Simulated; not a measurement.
The calculation used DFT PBE, scalar-relativistic, plane waves, PAW. All cells share a 420 eV cutoff and Γ-centred k meshes spaced at most about 0.3 Å⁻¹ (about 0.25 or finer for metals, 2π included). No spin polarisation.

All energies are static (0 K, no zero-point motion).

**Question.** Which of these relaxed structures of TiW₃N₄ is the lowest in energy?
A.

```
Ti W N
1.0
     2.87019    0.00000    0.00000
    -1.43509    2.48565    0.00000
     0.00000    0.00000   11.41159
Ti W N
1 3 4
Direct
  0.00000 0.00000 0.50000
  0.00000 0.00000 0.00000
  0.00000 0.00000 0.25380
  0.00000 0.00000 0.74620
  0.66667 0.33333 0.87138
  0.66667 0.33333 0.12862
  0.66667 0.33333 0.37394
  0.66667 0.33333 0.62606
```

B.

```
Ti W N
1.0
     5.74959    0.00000    0.00000
    -2.87479    4.97929    0.00000
     0.00000    0.00000    2.83270
Ti W N
1 3 4
Direct
  0.00000 0.00000 0.50000
  0.99813 0.49907 0.50000
  0.50093 0.00187 0.50000
  0.50093 0.49907 0.50000
  0.83350 0.66699 0.00000
  0.83350 0.16650 0.00000
  0.33333 0.66667 0.00000
  0.33301 0.16650 0.00000
```

C.

```
Ti W N
1.0
     4.32348    0.00000    0.00000
     0.00000    4.32348    0.00000
     0.00000    0.00000    4.32348
Ti W N
1 3 4
Cartesian
  2.1617 2.1617 2.1617
  0.0000 0.0000 2.1617
  2.1617 0.0000 0.0000
  0.0000 2.1617 0.0000
  2.1617 2.1617 0.0000
  0.0000 2.1617 2.1617
  2.1617 0.0000 2.1617
  0.0000 0.0000 0.0000
```

**Answer.** B. The next of these, A, lies 54 meV/atom higher. Forms: B P-6m2; A P-6m2; C Pm-3m. Counting N atoms around Ti and W (those within 1.25 times the shortest such distance or 1.15 times the sum of covalent radii): B has Ti 6, W 6; A has Ti 6, W 6; C has Ti 6, W 6. All come from invented guesses.

Spin–orbit coupling, which can matter for W, is left out. Cells relaxed within their symmetry can be saddle points. Some types were kept out of the candidates beforehand, so the set may lack a known form.
